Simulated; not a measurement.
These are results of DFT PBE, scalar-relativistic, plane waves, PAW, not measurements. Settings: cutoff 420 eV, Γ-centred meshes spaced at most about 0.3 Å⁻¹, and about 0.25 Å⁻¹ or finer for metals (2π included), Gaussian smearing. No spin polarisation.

Each guess is relaxed in cell and atoms at zero pressure, on a coarse mesh first where it starts far from rest and then on a converged one. The steps can't lower the symmetry of the start, but it can rise. Energies are static (0 K, no zero-point motion).

Two unrelaxed guesses for Al2BC3:

Guess 1.

```
CELL_PARAMETERS angstrom
3.53249 0.00000 0.00000
-1.76625 3.05923 0.00000
0.00000 0.00000 6.97322
ATOMIC_POSITIONS crystal
Al 0.33333 0.66667 0.75201
Al 0.33333 0.66667 0.24799
B 0.66667 0.33333 0.50000
C 0.66667 0.33333 0.00000
C 0.00000 0.00000 0.50000
C 0.00000 0.00000 0.00000
```

Guess 2.

```
CELL_PARAMETERS angstrom
3.95531 0.00000 0.00000
0.00000 3.95531 0.00000
0.00000 0.00000 5.63266
ATOMIC_POSITIONS crystal
Al 0.00000 0.50000 0.26791
Al 0.50000 0.00000 0.73209
B 0.00000 0.00000 0.50000
C 0.50000 0.50000 0.00000
C 0.00000 0.00000 0.00000
C 0.50000 0.50000 0.50000
```

Problem. Do they relax into the same structure? If not, which is lower?

Solution. No. Guess 1 ends lower, by 0.72 eV/atom. Guess 1: P-6m2 at 12.6 Å³/atom → P-6m2 at 11.4 Å³/atom; Guess 2: P-4m2 at 14.7 Å³/atom → P-4m2 at 9.0 Å³/atom. The shortest distance is 1.52 Å (B–C and C–C) in the end of guess 1 and 1.53 Å (B–C and C–C) in the end of guess 2. The end of guess 1 holds C–C nets (shortest 1.52 Å); the end of guess 2 holds C–C chains (shortest 1.53 Å). End of guess 1. Conventional cell: a = 2.631 Å, c = 11.432 Å. Al has 3 C at 2.61 Å, 3 B at 2.61 Å and 6 Al at 2.63 Å; around B lie 3 C at 1.52 Å, 6 Al at 2.61 Å and 6 B at 2.63 Å; C on its first site has 3 C at 1.52 Å; 2 more sites not described. End of guess 2. Conventional cell: a = 4.204 Å, c = 3.066 Å. Al has 4 C at 2.16 Å, 2 B at 2.34 Å and 2 C at 2.34 Å; around B lie 2 C at 1.53 Å and 4 Al at 2.34 Å; around C on its first site lie 2 C at 1.53 Å and 4 Al at 2.16 Å; 2 more sites not described.

Ends held by symmetry can be saddle points. Even the lowest of the cells shown lies +0.33 eV/atom against the elements. Weakly bound directions are ill-defined at this level, which has no dispersion term (P-6m2), and this can change margins and order among such cells. In P-6m2, P-4m2 an odd number of electrons in the primitive cell allows no gap without spin; a larger cell or a magnetic state could open one. Some candidate types were left out of the draw beforehand, so a known form may be missing.
